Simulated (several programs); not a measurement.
Y₂CF₂ (MXene monolayer) from semi-empirical methods to plane-wave DFT

A free-standing MXene monolayer of Y₂CF₂, relaxed with r2SCAN in the unnamed code, was computed with several methods. The sheet's in-plane cell has a = 3.565 Å, b = 3.565 Å (γ = 120.0°), and its outermost atoms lie 5.05 Å apart along the normal. C is surrounded by 6 Y at 2.47 Å; Y is surrounded by 3 F at 2.36 Å and 3 C at 2.47 Å; F is surrounded by 3 Y at 2.36 Å. The calculation is spin-unpolarised, and the structure need not be a phase that has been made.

```
CELL_PARAMETERS angstrom
3.56545 0.00000 0.00000
-1.78272 3.08777 0.00000
0.00000 0.00000 33.20000
ATOMIC_POSITIONS crystal
C 0.00000 0.00000 0.30120
Y 0.33333 0.66667 0.34250
Y 0.66667 0.33333 0.25991
F 0.66667 0.33333 0.37729
F 0.33333 0.66667 0.22512
```
Periodic in the plane only; c spans the vacuum.

Gaps and times are for a single point on this cell. Times are rough, from shared hosts (Arm Neoverse V1; Arm Neoverse V2), and each method has its own mesh and cell size. A dagger marks a closed or tiny gap in a crystal that DFT finds insulating: a failure of the method or a wrong SCF state. PM6 (MOPAC), PM7 (MOPAC), GFN1-xTB (tblite) treat a cluster of cells at its zone centre, which samples few k points: where these miss a band edge, the gap comes out too large for that reason alone. Gaps from k meshes are read at a limited set of points (mesh, symmetry points, PBE's band edges), so each method's own least gap may be somewhat smaller. xTB and the PM methods were fitted mostly to molecules, and can miss a solid's gap by electronvolts. Times of the plane-wave rungs are withheld (a dash), since they come from other jobs, hosts and meshes; the meshes of hybrids and Hartree-Fock don't converge their gaps to the digits shown. GLLB-SC's gap includes the derivative discontinuity. d marks a direct gap, i an indirect one (no mark: not told apart), a dash a value that wasn't computed or didn't pass its checks.

```tsv
method	kind	gap (eV)	atoms computed	processor time
GFN1-xTB (tblite)	tight binding	0.00†	cluster	–
light PBE (260 eV, its own mesh)	light plane-wave	1.15 i	5	4.1 s
PM7 (MOPAC)	semi-empirical	6.90	cluster	–
PM6 (MOPAC)	semi-empirical	6.27	cluster	–
LDA	semilocal	1.05 i	5	–
PBE	semilocal	1.13 i	5	–
r2SCAN	semilocal	1.42 i	5	–
GLLB-SC (GPAW)	model potential	2.50	5	–
PBE+SOC	semilocal	1.13 i	5	–
PBE0	hybrid	2.62 i	5	–
HSE06	hybrid	1.92 i	5	–
r2SCANh	hybrid	1.97 i	5	–
```

Against HSE06 (1.92 eV) and with closed or daggered gaps left aside, the nearest gap at the points sampled is that of r2SCANh (+0.05 eV) and the farthest that of PM7 (MOPAC) (+4.98 eV). HSE06 is only a yardstick of convenience, and nearness to it can be luck.

Runs without a result: GFN2-xTB (tblite) (single point).

Only the rows marked +SOC include spin-orbit coupling.
